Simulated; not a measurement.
The elements of this relaxed trial crystal are hidden behind letters.

```
lattice vectors (Å)
   6.4918    0.0000    0.0000
   0.0000    6.4918    0.0000
   0.0000    0.0000    6.4918
fractional positions
X 0.5000 0.0000 0.0000
X 0.0000 0.0000 0.5000
X 0.0000 0.5000 0.0000
Z 0.0000 0.5000 0.5000
Z 0.5000 0.5000 0.0000
Z 0.0000 0.0000 0.0000
Z 0.5000 0.0000 0.5000
Q 0.5000 0.5000 0.5000
```

Computed with an electronic-structure code, DFT PBE, scalar-relativistic, plane waves, PAW. The final run on the 8-atom cell used 420 eV, a Γ-centred 6×6×6 mesh, 0.01 eV smearing and no spin polarisation.

```
Space group                              : Pm-3m (No. 221)
Conventional cell                        : a = 6.492 Å
Volume per atom                          : 34.20 Å³
Density                                  : 7.83 g/cm³
Formation energy                         : −0.425 eV/atom
Gap on the 6×6×6 mesh of the 8-atom cell : 0.20 eV
```

Energies are uncorrected and count from the elements' standard states at the same level.

Problem. X is a p-block element of period 5, Z is a p-block element of period 6 and Q is a p-block element of period 4. Which elements are they?

Solution. X = Te, Z = Pb, Q = Se, so the formula is Te3Pb4Se. Density times volume gives a mean mass of 7.83 × 34.20/1.6605 = 161.3 u per atom, and this set has 161.3 u. Te is surrounded by 6 Pb at 3.25 Å; around Pb on a site of symmetry 4/mmm lie 2 Se at 3.25 Å and 4 Te at 3.25 Å; around Se lie 6 Pb at 3.25 Å; 1 more site not described. Other sets within the hints have nearly the same mass, so mass alone doesn't settle it; this one was computed.

Spin–orbit coupling, which can matter for Pb and Te, is left out. Kohn–Sham gaps at this level usually fall short of measured ones. The missing spin–orbit coupling can work the other way here. Symmetry constrained the relaxation, so the result can be a saddle point.

Wall-clock times with 8 atoms in the input, where recorded: PBE single point, 12 s; PBE cell relaxation (2 runs), 64 s to 2.7 min each. They ran on one thread of Arm Neoverse V1. Launch command: `dft run input.yaml --threads 1 --pin off --max-ram 2560MiB --backend cpu --events-out ev --progress --plain --runs-dir out`. The times give a sense of scale, and aren't a controlled comparison. The hosts were shared with other jobs. The program was a development build.
